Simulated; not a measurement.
Computed with DFT PBE, scalar-relativistic, plane waves, PAW. All cells share a 420 eV cutoff and Γ-centred k meshes spaced at most about 0.3 Å⁻¹ (about 0.25 or finer for metals, 2π included). Spin is collinear in cells that carry moments; the others ran without spin or lost their moments.

All energies are static (0 K, no zero-point motion).

Task: Order these relaxed structures of TiHg3Sb2 by energy, lowest first, with the energy over the lowest of them.
A.
(parallel moments up to 2.0 μB)
Space group P6mm (No. 183). a = 5.028 Å, b = 5.028 Å, c = 12.574 Å, α = 90.00°, β = 90.00°, γ = 120.00°
| atom | site | symmetry | x | y | z |
| --- | --- | --- | --- | --- | --- |
| Ti | 1a | 6mm | 0.0000 | 0.0000 | 0.0027 |
| Hg | 1a | 6mm | 0.0000 | 0.0000 | 0.5511 |
| Hg | 1a | 6mm | 0.0000 | 0.0000 | 0.7817 |
| Hg | 1a | 6mm | 0.0000 | 0.0000 | 0.2216 |
| Sb | 2b | 3m. | 0.3333 | 0.6667 | 0.3820 |

B.
(no moments)
Space group P-4m2 (No. 115). a = 4.647 Å, b = 4.647 Å, c = 7.007 Å, α = 90.00°, β = 90.00°, γ = 90.00°
| atom | site | symmetry | x | y | z |
| --- | --- | --- | --- | --- | --- |
| Ti | 1a | -4m2 | 0.0000 | 0.0000 | 0.0000 |
| Hg | 1b | -4m2 | 0.5000 | 0.5000 | 0.0000 |
| Hg | 2g | 2mm. | 0.0000 | 0.5000 | 0.3181 |
| Sb | 2g | 2mm. | 0.0000 | 0.5000 | 0.7403 |

C.
(no moments)
Space group P6/mmm (No. 191). a = 5.536 Å, b = 5.536 Å, c = 6.004 Å, α = 90.00°, β = 90.00°, γ = 120.00°
```
atom  site  symmetry       x       y       z
  Ti    1a     6/mmm  0.0000  0.0000  0.0000
  Hg    3g       mmm  0.5000  0.0000  0.5000
  Sb    2c      -6m2  0.3333  0.6667  0.0000
```

Result: B (0 meV/atom), C (357 meV/atom), A (730 meV/atom). Counting Sb atoms around Hg and Ti (those within 1.25 times the shortest such distance or 1.15 times the sum of covalent radii, 1.27 where that leaves under three; a plus sign parts nearer from farther groups; the shortest distance is added where it exceeds 1.18 times the sum of covalent radii; a slash parts the counts of unlike sites): B has Ti 4, Hg 4/1+4; C has Ti 6, Hg 4 from 3.4 Å; A has Ti 6 from 5.6 Å, Hg 6 from 3.5 Å/6 from 3.6 Å/6 from 5.8 Å. A holds Sb–Sb nets (shortest 2.90 Å) (bonds between like non-metal atoms; other contacts aren't counted). All come from invented guesses. Even the lowest of the cells shown lies +0.05 eV/atom against the elements.

Spin–orbit coupling, which can matter for Hg and Sb, is left out. Another magnetic order may lie lower. Cells relaxed within their symmetry can be saddle points. Some types were kept out of the candidates beforehand, so the set may lack a known form.
